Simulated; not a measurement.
Theory: DFT PBE, scalar-relativistic, plane waves, PAW. Settings: cutoff 420 eV, Γ-centred meshes spaced at most about 0.3 Å⁻¹, and about 0.25 Å⁻¹ or finer for metals (2π included), Gaussian smearing. No spin polarisation.

Each guess is relaxed in cell and atoms at zero pressure, on a coarse mesh first where it starts far from rest and then on a converged one. The steps can't lower the symmetry of the start, but it can rise. Energies are static (0 K, no zero-point motion).

Two unrelaxed guesses for ZnCdS₂:

A.

```xyz
4
Lattice="4.4455 0.0000 0.0000 -2.2228 3.8500 0.0000 0.0000 0.0000 4.8767" Properties=species:S:1:pos:R:3 pbc="T T T"
Zn    0.0000    0.0000    2.4383
Cd    0.0000    0.0000    0.0000
S     0.0000    2.5666    2.4383
S     2.2228    1.2833    2.4383
```

B.

```xyz
4
Lattice="4.0970 0.0000 0.0000 -2.0485 3.5481 0.0000 0.0000 0.0000 5.1966" Properties=species:S:1:pos:R:3 pbc="T T T"
Zn    0.0000    0.0000    2.5983
Cd    0.0000    0.0000    0.0000
S     0.0000    2.3654    1.4046
S     2.0485    1.1827    3.7919
```

Task: Where do they end, and which end is lower?

Result: B ends lower, by 0.86 eV/atom. A: P6/mmm at 20.9 Å³/atom → P6/mmm at 25.2 Å³/atom; B: P-3m1 at 18.9 Å³/atom → P-3m1 at 18.9 Å³/atom. Counting S atoms around Cd and Zn (those within 1.25 times the shortest such distance or 1.15 times the sum of covalent radii; the shortest distance is added where it is long for a bond), the end of A has Zn 6, Cd 12 from 3.9 Å and the end of B has Zn 6, Cd 6. End of A. Conventional cell: a = 4.529 Å, c = 5.682 Å. Zn is surrounded by 6 S at 2.61 Å and 2 Cd at 2.84 Å; Cd is surrounded by 2 Zn at 2.84 Å; S is surrounded by 3 S at 2.61 Å and 3 Zn at 2.61 Å. End of B. Conventional cell: a = 3.740 Å, c = 6.236 Å. Around Zn lie 6 S at 2.59 Å and 2 Cd at 3.12 Å; around Cd lie 6 S at 2.75 Å and 2 Zn at 3.12 Å; S is surrounded by 3 Zn at 2.59 Å and 3 Cd at 2.75 Å.

Ends held by symmetry can be saddle points. Neither end is the lowest form computed: that has Zn and Cd ordered on zinc blende sites, space group P-4m2 (No. 115) and lies 257 meV/atom below the better end. Some types were kept out of the candidates beforehand, so the set may lack a known form.
